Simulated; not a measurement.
# linear Li chain: how converged is the conductance?

Wanted: the settings that a converged conductance needs.

Program: an electronic-structure code. Level of theory: DFT PBE, plane waves, PAW; relaxation of a chain's period, in the first sound run; inputs show where later runs differ. Results are calculated unless marked as measured.

Report form: the programs' logs are mostly left out.

### 1. The structure

The cell holds 1 atom: 1 Li. Cell: a = 7.500 Å, b = 7.500 Å, c = 2.381 Å, α = 90.0°, β = 90.0°, γ = 90.0°. Vacuum lies along a and b. The structure's axis is c.

### 2. The relaxed wire

Band widths follow the bond lengths, so the chain is relaxed first. The atoms and the third cell vector are free; the box across stays fixed as vacuum. Moments are seeded so that a magnetic state can form if it lies lower. A Fermi-Dirac smearing is set since the result may be a metal. The pressure printed is a third of the stress's trace over the whole box, vacuum included; only the stress along the axis is relaxed.

The input, input.yaml:

```yaml
crystal:
  lattice:
    - [7.5, 0.0, 0.0]
    - [0.0, 7.5, 0.0]
    - [0.0, 0.0, 2.3808]
  atoms:
    - { symbol: Li, position: [0.5, 0.5, 0.0], spin: 0.5 }
magnetization:
  spin_polarized: true
kpoints:
  mp_grid: { grid: [1, 1, 34] }
scf:
  occupations: { method: fermi_dirac, width: 0.05 }
hamiltonian:
  xc: pbe
relax:
  cell: { fix: [a, b, alpha, beta, gamma] }
  max_steps: 60
```

The run is started by

```sh
$ dft run input.yaml --threads 4 --pin off --max-ram 8192MiB --backend cpu --events-out ev --progress --plain --runs-dir out
```

The job ended after 2.8 s (4 threads of AMD EPYC 9R45, shared host; peak memory 0.42 GiB).

Step by step:

| step | energy less that of the first step (eV) | largest force component (eV/Å) | pressure (GPa) | volume (Å³) |
| --- | --- | --- | --- | --- |
| 1 | 0.0000 | 0.0000 | 0.64 | 133.92 |
| 2 | -0.0896 | 0.0000 | 0.40 | 140.45 |
| 3 | -0.1525 | 0.0000 | 0.21 | 146.94 |
| 4 | -0.1946 | 0.0000 | 0.06 | 153.46 |
| 5 | -0.2201 | 0.0000 | -0.07 | 160.16 |
| 6 | -0.2309 | 0.0000 | -0.17 | 166.86 |
| 7 | -0.2317 | 0.0000 | -0.20 | 168.96 |
| 8 | -0.2317 | 0.0000 | -0.21 | 169.39 |
| 9* | -0.2336 | 0.0000 | -0.19 | 169.39 |

Relaxation steps marked * repeat the geometry before them on a plane-wave basis chosen anew for their cell, so energy and pressure can jump there.

| cell as run | before | after | change |
| --- | --- | --- | --- |
| c (Å) | 2.381 | 3.011 | +26.5 % |

The relaxed structure:

```xyz
1
Lattice="7.5000 0.0000 0.0000 0.0000 7.5000 0.0000 0.0000 0.0000 3.0114" Properties=species:S:1:pos:R:3
Li    3.7500    3.7500    0.0000
```

This step gave:

| Quantity | Value |
| --- | --- |
| energy at zero smearing | -203.7237 eV |
| cell length along the wire | 3.011 Å |

The cell's length comes to 3.011 Å with no moment. That is +26 % against the start, more than a small adjustment.

The cell grew by 26.5 % in its periodic edges.

### 3. Transmission between the leads, lattice sites 14, setting base run

This step: DFT PBE, plane waves, PAW; transmission of a junction in a chain.

System of this step: linear Li chain, one atom replaced by S. The cell holds 14 atoms: 13 Li and 1 S. Its edges and angles: a = 7.500 Å, b = 7.500 Å, c = 41.746 Å, α = 90.0°, β = 90.0°, γ = 90.0°. Vacuum lies along a and b. The structure's axis is c.

The base run has 14 atoms, a box of 7.5 Å, 420 eV and a smearing of 0.05 eV. The cell is read as a scatterer between two semi-infinite leads, named by two sites one period apart, and the states in its potential are matched to the leads' at each energy.

The input, input.yaml:

```yaml
crystal:
  lattice:
    - [7.5, 0.0, 0.0]
    - [0.0, 7.5, 0.0]
    - [0.0, 0.0, 41.7458039439]
  atoms:
    - { symbol: Li, position: [0.5, 0.5, 0.0] }
    - { symbol: Li, position: [0.5, 0.5, 0.07213694] }
    - { symbol: Li, position: [0.5, 0.5, 0.144273881] }
    - { symbol: Li, position: [0.5, 0.5, 0.216410821] }
    - { symbol: Li, position: [0.5, 0.5, 0.288547761] }
    - { symbol: Li, position: [0.5, 0.5, 0.360684702] }
    - { symbol: Li, position: [0.5, 0.5, 0.432821642] }
    - { symbol: S, position: [0.5, 0.5, 0.5] }
    - { symbol: Li, position: [0.5, 0.5, 0.567178358] }
    - { symbol: Li, position: [0.5, 0.5, 0.639315298] }
    - { symbol: Li, position: [0.5, 0.5, 0.711452239] }
    - { symbol: Li, position: [0.5, 0.5, 0.783589179] }
    - { symbol: Li, position: [0.5, 0.5, 0.855726119] }
    - { symbol: Li, position: [0.5, 0.5, 0.92786306] }
kpoints:
  mp_grid: { grid: [1, 1, 3] }
scf:
  occupations: { method: fermi_dirac, width: 0.05 }
hamiltonian:
  xc: pbe
output:
  transmission:
    e_range: [-2, 2]
    de: 0.035
    kmesh: [1, 1]
    reduced_basis: true
    leads: [[13, 0]]
  write_potential: true
  write_density: true
  volumetric_format: npy
```

The job ended after 9.6 s (4 threads; peak memory 1.9 GiB; 34 s of CPU time).

This run has no spin polarisation although its electron count is odd.

This step gave:

* energy at zero smearing: -3550.3929 eV
* transmission at the energy nearest the Fermi level, one spin: 0.02301
* channels at the energy nearest the Fermi level, one spin: 1
* step of the lead's Hamiltonian: 45 meV
* conductance of the lead as this run defines it: 1.0000 G₀
* conductance of the junction: 0.02270 G₀

The transmission, one spin by energy, zero at the Fermi level:

energy (eV), transmission, one spin and a bar:
```
   -2.000     0.0000 
   -1.790     0.0000 
   -1.615     0.0000 
   -1.405     0.0000 
   -1.195     0.0000 
   -0.985     0.0000 
   -0.810     0.0000 
   -0.600     0.0081 ##########
   -0.390     0.0167 ####################
   -0.215     0.0228 ###########################
   -0.110     0.0249 ##############################
   -0.005     0.0230 ############################
    0.205     0.0170 ####################
    0.415     0.0167 ####################
    0.590     0.0180 ######################
    0.800     0.0194 #######################
    0.905     0.0198 ########################
    1.010     0.0193 #######################
    1.185     0.0147 ##################
    1.395     0.0000 
    1.605     0.0000 
    1.815     0.0001
```

Open channels of the lead, one spin against energy, zero at the Fermi level:

| energy (eV) | open channels of the lead, one spin |
| --- | --- |
| -2.00 | 0 |
| -1.90 | 0 |
| -1.79 | 0 |
| -1.69 | 0 |
| -1.58 | 0 |
| -1.48 | 0 |
| -1.37 | 0 |
| -1.23 | 0 |
| -1.12 | 0 |
| -1.02 | 0 |
| -0.92 | 0 |
| -0.81 | 0 |
| -0.70 | 1 |
| -0.60 | 1 |
| -0.49 | 1 |
| -0.39 | 1 |
| -0.28 | 1 |
| -0.18 | 1 |
| -0.07 | 1 |
| -0.01 | 1 |
| 0.07 | 1 |
| 0.17 | 1 |
| 0.28 | 1 |
| 0.38 | 1 |
| 0.48 | 1 |
| 0.59 | 1 |
| 0.69 | 1 |
| 0.80 | 1 |
| 0.91 | 1 |
| 1.01 | 1 |
| 1.11 | 1 |
| 1.22 | 1 |
| 1.36 | 1 |
| 1.47 | 0 |
| 1.57 | 0 |
| 1.68 | 0 |
| 1.78 | 0 |
| 1.89 | 2 |
| 1.99 | 2 |

By hand: the program gives 3.1263 × 10^12 S/m² over the cell's cross-section of 56.25 Å² = 5.625 × 10^-19 m², so one cell conducts 1.759 × 10^-6 S. Divided by G0 = 2e²/h = 7.748 × 10^-5 S this is 0.0227 G0, a resistance of 569 kΩ.

The conductance is 0.0227 G₀, with 1 channel a spin open in the lead. The lead's Hamiltonian steps by 45.0 meV, which the program calls too much for a lead. The largest term of the program's error estimate is 12 %.

### 4. Transmission between the leads, lattice sites 8, k-mesh 1×1×6

System of this step: linear Li chain, one atom replaced by S. The cell holds 8 atoms: 7 Li and 1 S. Its edges and angles: a = 7.500 Å, b = 7.500 Å, c = 23.677 Å, α = 90.0°, β = 90.0°, γ = 90.0°. Vacuum lies along a and b. The structure's axis is c.

From the base run, the number of lead atoms is changed: the potential has to level off between the scatterer and its image for the ends to act as leads. Against the base run, the mesh along the wire has 6 points against 3.

The input, input.yaml:

```yaml
crystal:
  lattice:
    - [7.5, 0.0, 0.0]
    - [0.0, 7.5, 0.0]
    - [0.0, 0.0, 23.6773165394]
  atoms:
    - { symbol: Li, position: [0.5, 0.5, 0.0] }
    - { symbol: Li, position: [0.5, 0.5, 0.127185636] }
    - { symbol: Li, position: [0.5, 0.5, 0.254371272] }
    - { symbol: Li, position: [0.5, 0.5, 0.381556909] }
    - { symbol: S, position: [0.5, 0.5, 0.5] }
    - { symbol: Li, position: [0.5, 0.5, 0.618443091] }
    - { symbol: Li, position: [0.5, 0.5, 0.745628728] }
    - { symbol: Li, position: [0.5, 0.5, 0.872814364] }
kpoints:
  mp_grid: { grid: [1, 1, 6] }
scf:
  occupations: { method: fermi_dirac, width: 0.05 }
hamiltonian:
  xc: pbe
output:
  transmission:
    e_range: [-2, 2]
    de: 0.035
    kmesh: [1, 1]
    reduced_basis: true
    leads: [[7, 0]]
  write_potential: true
  write_density: true
  volumetric_format: npy
```

Run time: 5.4 s. Hardware: 4 threads; peak memory 1.3 GiB.

The run finished; it serves as a test, and its numbers are not taken as the result.

### 5. Transmission between the leads, lattice sites 10, k-mesh 1×1×5

System of this step: linear Li chain, one atom replaced by S. The cell holds 10 atoms: 9 Li and 1 S. Its edges and angles: a = 7.500 Å, b = 7.500 Å, c = 29.700 Å, α = 90.0°, β = 90.0°, γ = 90.0°. Vacuum lies along a and b. The structure's axis is c.

From the base run, the number of lead atoms is changed: the potential has to level off between the scatterer and its image for the ends to act as leads. Against the base run, the mesh along the wire has 5 points against 3.

The input, input.yaml:

```yaml
crystal:
  lattice:
    - [7.5, 0.0, 0.0]
    - [0.0, 7.5, 0.0]
    - [0.0, 0.0, 29.7001456742]
  atoms:
    - { symbol: Li, position: [0.5, 0.5, 0.0] }
    - { symbol: Li, position: [0.5, 0.5, 0.101393933] }
    - { symbol: Li, position: [0.5, 0.5, 0.202787865] }
    - { symbol: Li, position: [0.5, 0.5, 0.304181798] }
    - { symbol: Li, position: [0.5, 0.5, 0.40557573] }
    - { symbol: S, position: [0.5, 0.5, 0.5] }
    - { symbol: Li, position: [0.5, 0.5, 0.59442427] }
    - { symbol: Li, position: [0.5, 0.5, 0.695818202] }
    - { symbol: Li, position: [0.5, 0.5, 0.797212135] }
    - { symbol: Li, position: [0.5, 0.5, 0.898606067] }
kpoints:
  mp_grid: { grid: [1, 1, 5] }
scf:
  occupations: { method: fermi_dirac, width: 0.05 }
hamiltonian:
  xc: pbe
output:
  transmission:
    e_range: [-2, 2]
    de: 0.035
    kmesh: [1, 1]
    reduced_basis: true
    leads: [[9, 0]]
  write_potential: true
  write_density: true
  volumetric_format: npy
```

Run time: 7.5 s. Hardware: 4 threads; peak memory 1.5 GiB.

The two runs compared:

| quantity | unsound run | this run | difference |
| --- | --- | --- | --- |
| transmission at the energy nearest the Fermi level, one spin | 0.021079 | 0.022158 | -0.00108 |
| step of the lead's Hamiltonian (meV) | 100.3 | 81.4 | 18.9 |
| conductance of the junction (G₀) | 0.020961 | 0.021966 | -0.00101 |

The two runs differ clearly in the step of the lead's Hamiltonian: 100 meV against 81.4 meV.

The conductance is 0.0220 G₀, with 1 channel a spin open in the lead. The conductance lies -3.2 % from that of the first transmission run. The lead's Hamiltonian steps by 81.4 meV, which the program calls too much for a lead. The largest term of the program's error estimate is 13 %.

### 6. The open system, lattice sites 22, k-mesh 1×1×2

System of this step: linear Li chain, one atom replaced by S. The cell holds 22 atoms: 21 Li and 1 S. Its edges and angles: a = 7.500 Å, b = 7.500 Å, c = 65.837 Å, α = 90.0°, β = 90.0°, γ = 90.0°. Vacuum lies along a and b. The structure's axis is c.

From the base run, the number of lead atoms is changed: the potential has to level off between the scatterer and its image for the ends to act as leads. Against the base run, the mesh along the wire has 2 points against 3.

The input, input.yaml:

```yaml
crystal:
  lattice:
    - [7.5, 0.0, 0.0]
    - [0.0, 7.5, 0.0]
    - [0.0, 0.0, 65.8371204832]
  atoms:
    - { symbol: Li, position: [0.5, 0.5, 0.0] }
    - { symbol: Li, position: [0.5, 0.5, 0.045740375] }
    - { symbol: Li, position: [0.5, 0.5, 0.09148075] }
    - { symbol: Li, position: [0.5, 0.5, 0.137221124] }
    - { symbol: Li, position: [0.5, 0.5, 0.182961499] }
    - { symbol: Li, position: [0.5, 0.5, 0.228701874] }
    - { symbol: Li, position: [0.5, 0.5, 0.274442249] }
    - { symbol: Li, position: [0.5, 0.5, 0.320182624] }
    - { symbol: Li, position: [0.5, 0.5, 0.365922998] }
    - { symbol: Li, position: [0.5, 0.5, 0.411663373] }
    - { symbol: Li, position: [0.5, 0.5, 0.457403748] }
    - { symbol: S, position: [0.5, 0.5, 0.5] }
    - { symbol: Li, position: [0.5, 0.5, 0.542596252] }
    - { symbol: Li, position: [0.5, 0.5, 0.588336627] }
    - { symbol: Li, position: [0.5, 0.5, 0.634077002] }
    - { symbol: Li, position: [0.5, 0.5, 0.679817376] }
    - { symbol: Li, position: [0.5, 0.5, 0.725557751] }
    - { symbol: Li, position: [0.5, 0.5, 0.771298126] }
    - { symbol: Li, position: [0.5, 0.5, 0.817038501] }
    - { symbol: Li, position: [0.5, 0.5, 0.862778876] }
    - { symbol: Li, position: [0.5, 0.5, 0.90851925] }
    - { symbol: Li, position: [0.5, 0.5, 0.954259625] }
kpoints:
  mp_grid: { grid: [1, 1, 2] }
scf:
  occupations: { method: fermi_dirac, width: 0.05 }
hamiltonian:
  xc: pbe
output:
  transmission:
    e_range: [-2, 2]
    de: 0.035
    kmesh: [1, 1]
    reduced_basis: true
    leads: [[21, 0]]
  write_potential: true
  write_density: true
  volumetric_format: npy
```

It took 15 s on 4 threads; peak memory 3.3 GiB.

The conductance is 0.0229 G₀, with 1 channel a spin open in the lead. The conductance lies +1.1 % from that of the first transmission run. The lead's Hamiltonian steps by 12.2 meV, which the program lets pass, though it counts in the error estimate.

### 7. Transmission, box width 5 Å

System of this step: linear Li chain, one atom replaced by S. The cell holds 14 atoms: 13 Li and 1 S. Cell: a = 5.000 Å, b = 5.000 Å, c = 41.746 Å, α = 90.0°, β = 90.0°, γ = 90.0°. The structure's axis is c.

From the base run, the box is changed in width: a narrow box couples the chain to its images, a wide one costs plane waves.

The input, input.yaml:

```yaml
crystal:
  lattice:
    - [5.0, 0.0, 0.0]
    - [0.0, 5.0, 0.0]
    - [0.0, 0.0, 41.7458039439]
  atoms:
    - { symbol: Li, position: [0.5, 0.5, 0.0] }
    - { symbol: Li, position: [0.5, 0.5, 0.07213694] }
    - { symbol: Li, position: [0.5, 0.5, 0.144273881] }
    - { symbol: Li, position: [0.5, 0.5, 0.216410821] }
    - { symbol: Li, position: [0.5, 0.5, 0.288547761] }
    - { symbol: Li, position: [0.5, 0.5, 0.360684702] }
    - { symbol: Li, position: [0.5, 0.5, 0.432821642] }
    - { symbol: S, position: [0.5, 0.5, 0.5] }
    - { symbol: Li, position: [0.5, 0.5, 0.567178358] }
    - { symbol: Li, position: [0.5, 0.5, 0.639315298] }
    - { symbol: Li, position: [0.5, 0.5, 0.711452239] }
    - { symbol: Li, position: [0.5, 0.5, 0.783589179] }
    - { symbol: Li, position: [0.5, 0.5, 0.855726119] }
    - { symbol: Li, position: [0.5, 0.5, 0.92786306] }
kpoints:
  mp_grid: { grid: [1, 1, 3] }
scf:
  occupations: { method: fermi_dirac, width: 0.05 }
hamiltonian:
  xc: pbe
output:
  transmission:
    e_range: [-2, 2]
    de: 0.035
    kmesh: [1, 1]
    reduced_basis: true
    leads: [[13, 0]]
  write_potential: true
  write_density: true
  volumetric_format: npy
```

Elapsed: 4.5 s, on 4 threads; peak memory 0.96 GiB.

The run finished; it serves as a test, and its numbers are not taken as the result.

Side by side:

| quantity | this run | sound run | difference |
| --- | --- | --- | --- |
| energy at zero smearing (eV) | -3558.4 | -3550.4 | -8.02 |
| transmission at the energy nearest the Fermi level, one spin | 0.067459 | 0.023005 | 0.0445 |
| step of the lead's Hamiltonian (meV) | 58.4 | 45 | 13.4 |
| conductance of the lead as this run defines it (G₀) | 0.99999 | 0.99997 | 1.6e-5 |
| conductance of the junction (G₀) | 0.066136 | 0.022696 | 0.0434 |

The two runs differ clearly in the transmission at the energy nearest the Fermi level, one spin: 0.0675 against 0.0230.

### 8. Transmission, box width 6 Å

The cell differs from the one that the last finished run ended in (a 5.000 → 6.000 Å, b 5.000 → 6.000 Å).

Edit input.yaml of step 7 so:

```diff
@@ -2,4 +2,4 @@
   lattice:
-    - [5.0, 0.0, 0.0]
-    - [0.0, 5.0, 0.0]
+    - [6.0, 0.0, 0.0]
+    - [0.0, 6.0, 0.0]
     - [0.0, 0.0, 41.7458039439]
```

Wall time 6.9 s (4 threads); peak memory 1.3 GiB; 25 s of CPU time.

The transmission, one spin by energy, zero at the Fermi level:

| energy (eV) | transmission, one spin |
| --- | --- |
| -2.000 | 0 |
| -1.790 | 0 |
| -1.615 | 0 |
| -1.405 | 0 |
| -1.195 | 0 |
| -0.985 | 0 |
| -0.810 | 0 |
| -0.600 | 0.0156 |
| -0.390 | 0.0249 |
| -0.215 | 0.0299 |
| -0.110 | 0.0325 |
| -0.005 | 0.0307 |
| 0.205 | 0.0230 |
| 0.415 | 0.0218 |
| 0.590 | 0.0233 |
| 0.800 | 0.0245 |
| 0.940 | 0.0248 |
| 1.010 | 0.0246 |
| 1.185 | 0.0208 |
| 1.395 | 0.0119 |
| 1.605 | 0 |
| 1.815 | 0 |

The conductance is 0.0303 G₀, with 1 channel a spin open in the lead. The conductance lies +33.3 % from that of the first transmission run. The cell's energy moves by -2.99 eV against the base run, a measure of how much the chain feels its images. The lead's Hamiltonian steps by 54.2 meV, which the program calls too much for a lead. The largest term of the program's error estimate is 12 %.

### 9. Transmission between the leads, box width 10 Å

The cell differs from that of the last finished run only in the vacuum's length (a 6.000 → 10.000 Å, b 6.000 → 10.000 Å).

Edit input.yaml of step 8 so:

```diff
@@ -2,4 +2,4 @@
   lattice:
-    - [6.0, 0.0, 0.0]
-    - [0.0, 6.0, 0.0]
+    - [10.0, 0.0, 0.0]
+    - [0.0, 10.0, 0.0]
     - [0.0, 0.0, 41.7458039439]
```

The job ended after 27 s (4 threads; peak memory 3.1 GiB; 75 s of CPU time).

The conductance is 0.0242 G₀, with 1 channel a spin open in the lead. The conductance lies +6.8 % from that of the first transmission run. The cell's energy moves by +0.87 eV against the base run, a measure of how much the chain feels its images. The lead's Hamiltonian steps by 38.6 meV, which the program calls too much for a lead. The largest term of the program's error estimate is 11 %.

### 10. The open system, 14 atoms, cutoff 250 eV

From the base run, the cutoff is changed: it sets the number of plane waves, and with it time and memory. Against the base run, the cutoff is 250 eV against 420.

Edit input.yaml of step 9 so:

```diff
@@ -2,4 +2,4 @@
   lattice:
-    - [10.0, 0.0, 0.0]
-    - [0.0, 10.0, 0.0]
+    - [7.5, 0.0, 0.0]
+    - [0.0, 7.5, 0.0]
     - [0.0, 0.0, 41.7458039439]
@@ -36 +36,3 @@
   volumetric_format: npy
+basis:
+  ecutwfc: "250 eV"
```

Wall time 5.3 s (4 threads); peak memory 0.99 GiB; 18 s of CPU time.

The run finished; it serves as a test, and its numbers are not taken as the result.

Side by side:

| quantity | this run | sound run | difference |
| --- | --- | --- | --- |
| energy at zero smearing (eV) | -3549.9 | -3550.4 | 0.525 |
| transmission at the energy nearest the Fermi level, one spin | 0.022860 | 0.023005 | -1.5e-4 |
| step of the lead's Hamiltonian (meV) | 45.7 | 45 | 0.700 |
| conductance of the junction (G₀) | 0.022564 | 0.022696 | -1.3e-4 |

### 11. Transmission between the leads, 14 atoms, cutoff 330 eV

From the base run, the cutoff is changed: it sets the number of plane waves, and with it time and memory. Against the base run, the cutoff is 330 eV against 420.

Edit input.yaml of step 10 so:

```diff
@@ -37,2 +37,2 @@
 basis:
-  ecutwfc: "250 eV"
+  ecutwfc: "330 eV"
```

Run time: 7.6 s. Hardware: 4 threads; peak memory 1.4 GiB; 27 s of CPU time.

Table of transmission, one spin by energy, zero at the Fermi level:

| energy (eV) | transmission, one spin |
| --- | --- |
| -2.000 | 0 |
| -1.790 | 0 |
| -1.615 | 0 |
| -1.405 | 0 |
| -1.195 | 0 |
| -0.985 | 0 |
| -0.810 | 0 |
| -0.600 | 0.00809 |
| -0.390 | 0.0167 |
| -0.215 | 0.0228 |
| -0.110 | 0.0249 |
| -0.005 | 0.0230 |
| 0.205 | 0.0170 |
| 0.415 | 0.0166 |
| 0.590 | 0.0180 |
| 0.800 | 0.0193 |
| 0.905 | 0.0198 |
| 1.010 | 0.0193 |
| 1.185 | 0.0147 |
| 1.395 | 0 |
| 1.605 | 0 |
| 1.815 | 1.3e-4 |

The conductance is 0.0227 G₀, with 1 channel a spin open in the lead. The conductance lies -0.1 % from that of the first transmission run. The lead's Hamiltonian steps by 45.1 meV, which the program calls too much for a lead. The largest term of the program's error estimate is 12 %.

(Part 1 of 2 ends here.)

[Logs are printed without paths, hosts, clocks, repeated set-up lines and the standing remarks that a program may print on its own settings, such as how far it seeks lower states.]

[Hosts, paths, dates, database ids (printed as entryN), source tags and the programs' standing remarks are cut or masked in the printed files.]
